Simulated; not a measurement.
**Structures of Be₃Hg: which is lowest?**

Plane-wave DFT with scalar-relativistic PAW potentials, cutoff 420 eV, Γ-centred meshes chosen by cell and gap, Gaussian smearing with energies taken to zero width. Every cell was relaxed (cell and atoms) in a run of its own, within the symmetry of its start. Functional: PBE.

Relaxed structures (starts from databases or built by putting these elements on another compound's sites):
A. Pm-3n, 8 atoms in the computed cell, a = 4.529 Å; sites (symmetry × multiplicity) Be -4m.2 × 6, Hg m-3. × 2; start: built
B. Pm-3m, 4 atoms in the computed cell, a = 3.598 Å; sites (symmetry × multiplicity) Be 4/mm.m × 3, Hg m-3m × 1; start: built

Task: Rank them by energy. Could pressure change the order?

Result:
```tsv
structure	group	E − E(lowest) (meV/atom)	V (Å³/atom)	gap on mesh (eV)
A	Pm-3n	0.0	11.61	0.00
B	Pm-3m	64	11.65	0.00
```

A is lowest, 64 meV/atom under B. The two lowest differ in volume by under 3 %, too little for a first-order estimate of what pressure does to that pair (other pairs aren't weighed here); with rigid cells even 3 % in favour of the higher one would need about 30 GPa. Other structures may lie lower than all of these, and vibrations aren't counted.

Spin-orbit coupling is left out, which matters for the bands of heavy elements.

Of two timed runs behind this (PBE cell relaxation; inputs of 4 to 8 atoms), the shorter needed 29 s of wall time and the longer 36 s, on one thread of Intel Xeon Platinum 8259CL (Skylake/Cascade Lake). Launch command: `dft run input.yaml --threads 1 --pin off --max-ram 2560MiB --backend cpu --events-out ev --progress --plain --runs-dir out`. The hosts were shared, so the times are rough. The program was a development build.
